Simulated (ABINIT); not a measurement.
# MnRh (F-43m) in ABINIT: reference runs, part 2 of 2

ABINIT 10.8.3 (patched build). Earlier steps stand in the parts before.

**3. Single point, PBE, collinear spin, ferromagnetic start**

run.py

```python
import json, os
import numpy as np
from ase.units import GPa
from ase.calculators.abinit import Abinit, AbinitProfile
from ase import Atoms

atoms = Atoms(['Mn', 'Rh'],
              cell=[[0.0, 2.25207231, 2.25207231], [2.25207231, 0.0, 2.25207231], [2.25207231, 2.25207231, 0.0]],
              scaled_positions=[[0.0, 0.0, 0.0], [0.75, 0.75, 0.75]],
              pbc=True)
atoms.set_initial_magnetic_moments([4.0, 0.6])

profile = AbinitProfile(command='abinit', pp_paths=[os.path.abspath('pseudos')])
params = dict(
    pps='pawxml', xc='PBE',
    ecut=707.496,
    pawecutdg=1306.1465,
    pawxcdev=0,
    pawovlp=30,
    kptopt=1,
    ngkpt=[10, 10, 10],
    nshiftk=1,
    shiftk=[0.0, 0.0, 0.0],
    ixc=11,
    nband=22,
    occopt=3,
    tsmear=0.05,
    nstep=100,
    tolvrs=1e-09,
    prtwf=0,
    prtden=0,
)

atoms.calc = Abinit(profile=profile, directory='run', **params)
energy = atoms.get_potential_energy()
forces = atoms.get_forces()
stress = atoms.get_stress()
print(f'energy {energy:.6f} eV')
print('forces (eV/A)')
print(np.round(forces, 5))
print('stress (GPa, Voigt, tension positive)', np.round(stress / GPa, 4))
json.dump(dict(energy=energy, forces=forces.tolist(), stress=stress.tolist(), cell=atoms.cell.tolist(), frac=atoms.get_scaled_positions(wrap=False).tolist()), open('results.json', 'w'))
```

Potentials or basis: JTH PAW PBE v2.0.

On the command line:

```
python run.py
```

What it wrote:

```text
energy -5877.260409 eV
forces (eV/A)
[[ 0. -0.  0.]
 [-0.  0. -0.]]
stress (GPa, Voigt, tension positive) [-180.2285 -180.2285 -180.2285    0.        0.        0.    ]
```

abinit.in:

```text
spinat
0.00000000000000 0.00000000000000 4.00000000000000
0.00000000000000 0.00000000000000 0.60000000000000
ecut 707.496 eV
ixc 11
kptopt 1
natom 2
nband 22
ngkpt
10 10 10
nshiftk 1
nsppol 2
nstep 100
occopt 3
pawecutdg 1306.1465 eV
pawovlp 30
pawxcdev 0
prtden 0
prtwf 0
shiftk
0.0 0.0 0.0
tolvrs 1e-09
tsmear 0.05 eV
#Definition of the unit cell
acell
1.00000000000000 1.00000000000000 1.00000000000000 Angstrom
rprim
0.00000000000000 2.25207231000000 2.25207231000000
2.25207231000000 0.00000000000000 2.25207231000000
2.25207231000000 2.25207231000000 0.00000000000000
chkprim 0 # Allow non-primitive cells
#Definition of the atom types
ntypat 2
znucl 25 45
#Enumerate different atomic species
typat
 1 2
pseudos "./pseudos/Mn.GGA_PBE-JTH.xml,
./pseudos/Rh.GGA_PBE-JTH.xml"
#Definition of the atoms
xcart
0.00000000000000 0.00000000000000 0.00000000000000
6.38369982222138 6.38369982222138 6.38369982222138
chkexit 1 # abinit.exit file in the running directory terminates after the current SCF
```

abinit.abo:

```text
.Version 10.8.3 of ABINIT
 Symmetries : space group F-4 3 m (#216); Bravais cF (face-center cubic)
================================================================================
 Values of the parameters that define the memory need of the present run
     intxc =       0    ionmov =       0      iscf =      17    lmnmax =      18
     lnmax =       6     mgfft =      30  mpssoang =       3    mqgrid =    3001
     natom =       2  nloc_mem =       2    nspden =       2   nspinor =       1
    nsppol =       2      nsym =      24    n1xccc =       1    ntypat =       2
    occopt =       3   xclevel =       2
       mpw =         990          nfft =       27000          nkpt =          47
 PAW method is used; the additional fine FFT grid is defined by:
   mgfftf=        40    nfftf =     64000
================================================================================
================================================================================

--------------------------------------------------------------------------------
------------- Echo of variables that govern the present computation ------------
--------------------------------------------------------------------------------
 -outvars: echo values of preprocessed input variables --------
            acell      1.8897261259E+00  1.8897261259E+00  1.8897261259E+00 Bohr
              amu      5.49380500E+01  1.02905500E+02
          chkexit           1
          chkprim           0
             ecut      2.59999984E+01 Hartree
              ixc          11
         kptrlatt       10    0    0      0   10    0      0    0   10
          kptrlen      6.01860991E+01
            natom           2
            nband          22
            ngfft          30      30      30
          ngfftdg          40      40      40
             nkpt          47
           nspden           2
           nsppol           2
            nstep         100
             nsym          24
           ntypat           2
           occopt           3
        pawecutdg      4.79999985E+01 Hartree
          pawovlp      3.0000000000E+01
         pawxcdev           0
           prtden           0
            prtwf           0
            rprim      0.0000000000E+00  2.2520723100E+00  2.2520723100E+00
                       2.2520723100E+00  0.0000000000E+00  2.2520723100E+00
                       2.2520723100E+00  2.2520723100E+00  0.0000000000E+00
          spgroup         216
           spinat      0.0000000000E+00  0.0000000000E+00  4.0000000000E+00
                       0.0000000000E+00  0.0000000000E+00  6.0000000000E-01
           tolvrs      1.00000000E-09
           tsmear      1.83746611E-03 Hartree
            typat      1  2
           useylm           1
           xangst      0.0000000000E+00  0.0000000000E+00  0.0000000000E+00
                       3.3781084650E+00  3.3781084650E+00  3.3781084650E+00
            xcart      0.0000000000E+00  0.0000000000E+00  0.0000000000E+00
[... 163 lines left out ...]
 Fermi (or HOMO) energy (hartree) =   0.57920   Average Vxc (hartree)=  -0.48850
 Magnetization (Bohr magneton)=  3.87731037E-06
 Total spin up =  1.60000019E+01   Total spin down =  1.59999981E+01
 Eigenvalues (hartree) for nkpt=  47  k points, SPIN UP:
 kpt#   1, nband= 22, wtk=  0.00100, kpt=  0.0000  0.0000  0.0000 (reduced coord)
  -2.38797   -2.31482   -1.23259   -1.23259   -1.23259   -1.15652   -1.15652   -1.15652
   0.27024    0.34761    0.34761    0.38860    0.38860    0.38860    0.56265    0.56265
   0.56265    0.67732    0.67732    1.13426    1.14383    1.14383
      occupation numbers for kpt#   1
   1.00000    1.00000    1.00000    1.00000    1.00000    1.00000    1.00000    1.00000
   1.00000    1.00000    1.00000    1.00000    1.00000    1.00000    0.99988    0.99988
   0.99988    0.00000    0.00000    0.00000    0.00000    0.00000
 prteigrs : prtvol=0 or 1, do not print more k-points.

 Eigenvalues (hartree) for nkpt=  47  k points, SPIN DOWN:
 kpt#   1, nband= 22, wtk=  0.00100, kpt=  0.0000  0.0000  0.0000 (reduced coord)
  -2.38797   -2.31482   -1.23259   -1.23259   -1.23259   -1.15652   -1.15652   -1.15652
   0.27024    0.34761    0.34761    0.38860    0.38860    0.38860    0.56265    0.56265
   0.56265    0.67732    0.67732    1.13427    1.14383    1.14383
      occupation numbers for kpt#   1
   1.00000    1.00000    1.00000    1.00000    1.00000    1.00000    1.00000    1.00000
   1.00000    1.00000    1.00000    1.00000    1.00000    1.00000    0.99988    0.99988
   0.99988    0.00000    0.00000    0.00000    0.00000    0.00000
 prteigrs : prtvol=0 or 1, do not print more k-points.

--- !EnergyTerms
iteration_state     : {dtset: 1, }
comment             : Components of total free energy in Hartree
kinetic             :  2.92313943005623E+01
hartree             :  4.61639848560564E+01
xc                  : -9.21111133929470E+00
Ewald energy        : -1.62461025407915E+02
psp_core            :  1.07648578547806E+01
local_psp           : -1.42852737029362E+02
PAW spherical_terms :  1.23797840261476E+01
internal            : -2.15984852739025E+02
'-kT*entropy'       : -4.83529550321652E-04
total_energy        : -2.15985336268576E+02
total_energy_eV     : -5.87726040867230E+03
...

--- !EnergyTermsDC
iteration_state     : {dtset: 1, }
comment             : '"Double-counting" decomposition of free energy'
band_energy         : -1.69778339398234E+01
Ewald energy        : -1.62461025407915E+02
psp_core            :  1.07648578547806E+01
xc_dc               : -4.33481645799213E+01
PAW spherical_terms : -3.96267248075173E+00
internal            : -2.15984838553631E+02
'-kT*entropy'       : -4.83529550321652E-04
total_energy_dc     : -2.15985322083181E+02
total_energy_dc_eV  : -5.87726002266806E+03
...

--- !EnergyTermsWithPAWCore
iteration_state     : {dtset: 1, }
comment             : 'Components of total free energy, including PAW core contributions'
Total energy        : -5.94276770509823E+03
Total energy DC     : -5.94276769091283E+03
Total energy (eV)   : -1.61710947393570E+05
Total energy DC (eV): -1.61710947007566E+05
...

 Cartesian components of stress tensor (hartree/bohr^3)
  sigma(1 1)= -6.12584143E-03  sigma(3 2)=  0.00000000E+00
  sigma(2 2)= -6.12584143E-03  sigma(3 1)=  0.00000000E+00
  sigma(3 3)= -6.12584143E-03  sigma(2 1)=  0.00000000E+00

-Cartesian components of stress tensor (GPa)         [Pressure=  1.8023E+02 GPa]
- sigma(1 1)= -1.80228477E+02  sigma(3 2)=  0.00000000E+00
- sigma(2 2)= -1.80228477E+02  sigma(3 1)=  0.00000000E+00
- sigma(3 3)= -1.80228477E+02  sigma(2 1)=  0.00000000E+00

== END DATASET(S) ==============================================================
================================================================================

 -outvars: echo values of variables after computation  --------
            acell      1.8897261259E+00  1.8897261259E+00  1.8897261259E+00 Bohr
           etotal     -2.1598532208E+02
            fcart      6.1787124016E-32 -3.0893562008E-31  6.1787124016E-32
                      -6.1787124016E-32  3.0893562008E-31 -6.1787124016E-32
            rprim      0.0000000000E+00  2.2520723100E+00  2.2520723100E+00
                       2.2520723100E+00  0.0000000000E+00  2.2520723100E+00
                       2.2520723100E+00  2.2520723100E+00  0.0000000000E+00
           strten     -6.1258414337E-03 -6.1258414337E-03 -6.1258414337E-03
                       0.0000000000E+00  0.0000000000E+00  0.0000000000E+00
           xangst      0.0000000000E+00  0.0000000000E+00  0.0000000000E+00
                       3.3781084650E+00  3.3781084650E+00  3.3781084650E+00
             xred      0.0000000000E+00  0.0000000000E+00  0.0000000000E+00
                       7.5000000000E-01  7.5000000000E-01  7.5000000000E-01
 Calculation completed.
```

Run time: 2.1 min. Hardware: 1 thread of Arm Neoverse V1, shared host; peak memory 0.18 GiB.

Results:

| Property | Result |
| --- | --- |
| Free energy | -5877.2600 eV |
| Pressure | 180.2 GPa |
| Band gap on the k mesh | none (metal or under the smearing width) |
| Net moment | 0.00 μB per cell |

Caveat: the starting moments collapsed, and a magnetic state may lie lower; the pressure on the cell as given is tens of GPa; small starting moments can end in a higher magnetic state in this program; the atomic spheres overlap.
